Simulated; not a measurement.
The calculation used DFT PBE, scalar-relativistic, plane waves, PAW. Cutoff 420 eV, Γ-centred meshes of about 0.25 Å⁻¹ or finer for metals and 0.3 Å⁻¹ for insulators (2π included), Gaussian smearing. No spin polarisation.

Relaxed structures of Zr2Pb3C3, with energies over the first row. Coordination counts C atoms around Pb and Zr (those within 1.25 times the shortest such distance or 1.15 times the sum of covalent radii; a plus sign parts nearer from farther groups; the shortest distance is added where it is long for a bond; a slash parts the counts of unlike sites).

```
#    form                       sites  V (Å³/atom)                           coordination  ΔE (meV/atom)
1    Cmmm  Zr 4k; Pb 2b, 4i; C 4h, 2c         28.8  Zr 2, Pb 6 from 3.4 Å/4+10 from 4.4 Å              0
2  P6/mmm      Zr 2c; Pb 3g; C 1b, 2e         24.1  Zr 12+6 from 4.4 Å, Pb 6+4 from 3.8 Å             84
```

A further structure, relaxed alike:

```
Zr Pb C
1.0
     5.42519    0.00000    0.00000
     0.00000    5.42519    0.00000
     0.00000    0.00000    5.96879
Zr Pb C
2 3 3
Direct
  0.00000 0.50000 0.00000
  0.50000 0.00000 0.00000
  0.00000 0.50000 0.50000
  0.50000 0.00000 0.50000
  0.00000 0.00000 0.00000
  0.50000 0.50000 0.77463
  0.50000 0.50000 0.22537
  0.50000 0.50000 0.00000
```

Problem. Where does it fall in the ranking, and at what energy?

Solution. It is the highest, 345 meV/atom above row 1, with space group P4/mmm (No. 123) and 22.0 Å³/atom. Counting C atoms around Pb and Zr, this cell has Zr 2+4, Pb 4 from 3.2 Å/12 from 3.8 Å and row 1 has Zr 2, Pb 6 from 3.4 Å/4+10 from 4.4 Å. This cell and row 1 both hold C–C units of three or more atoms. Zr has 2 C at 2.71 Å, 2 Pb at 2.71 Å, 2 Pb at 2.98 Å and 4 C at 3.03 Å; around Pb on a site of symmetry mmm lie 2 Zr at 2.98 Å and 4 C at 3.17 Å; Pb on a site of symmetry 4/mmm has 4 Zr at 2.71 Å; around C on a site of symmetry 4mm lie 1 C at 1.35 Å, 1 C at 2.69 Å, 4 Zr at 3.03 Å and 4 Pb at 3.17 Å; 1 more site not described.

Even the lowest cell shown lies +0.49 eV/atom against the elements' standard structures at this level. These runs have no spin–orbit coupling, which can matter for Pb. Trial moments fell under 0.15 μB along the way in Cmmm, P6/mmm and P4/mmm; another start might hold them. With atoms moved at random, row 1 (by 194 meV/atom) fell into a lower structure. Row 2 and the further cell had no clear such test and can be saddle points. Some structure types and database cells were kept out of the candidates from the start, so a known form may be missing.

Wall-clock times, where recorded: PBE single point (3 runs, 8 atoms), 19 to 27 s each on one thread; PBE cell relaxation (3 runs, 8 atoms), 82 s to 2.2 min each on one thread; PBE phonon run, 10 min on 3 threads. They ran on Intel Xeon Platinum 8488C (Sapphire Rapids). Launch command of the longest: `dft run input.yaml --threads 3 --pin off --max-ram 7680MiB --backend cpu --events-out ev --progress --plain --runs-dir out`. This isn't a like-for-like benchmark. The hosts were shared with other jobs. The program was a development build.
